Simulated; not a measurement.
# Structures of Ag₂Au: which is lowest?

Plane-wave DFT with scalar-relativistic PAW potentials, cutoff 420 eV, Γ-centred meshes chosen by cell and gap, Gaussian smearing with energies taken to zero width. Every cell was relaxed (cell and atoms) in a run of its own, within the symmetry of its start. Functional: PBE.

Relaxed structures (starts from databases or built by putting these elements on another compound's sites):
A. P6/mmm, 3 atoms in the computed cell, a = 4.726 Å, c = 2.808 Å; sites (symmetry × multiplicity) Ag -6m2 × 2, Au 6/mmm × 1; start: built
B. Fd-3m, 6 atoms in the computed cell, a = 7.671 Å; sites (symmetry × multiplicity) Ag .-3m × 16, Au -43m × 8; start: built

Q: Rank them by energy. Could pressure change the order?

A:
| structure | group | E − E(lowest) (meV/atom) | V (Å³/atom) | gap on mesh (eV) |
| --- | --- | --- | --- | --- |
| A | P6/mmm | 0.0 | 18.11 | 0.00 |
| B | Fd-3m | 160 | 18.81 | 0.00 |

A is lowest, 160 meV/atom under B. The lowest is also the densest of these, so pressure wouldn't bring one of the others in at first order. Other structures may lie lower than all of these, and vibrations aren't counted.

Spin-orbit coupling is left out, which matters for the bands of heavy elements.

Run times: of two timed runs behind this (PBE cell relaxation; inputs of 3 to 6 atoms), the shorter took 79 s of wall time and the longer 99 s, on one thread of Arm Neoverse V1. Launch command: `dft run input.yaml --threads 1 --pin off --max-ram 2560MiB --backend cpu --events-out ev --progress --plain --runs-dir out`. The hosts were shared, so the times are rough. The program was a development build.
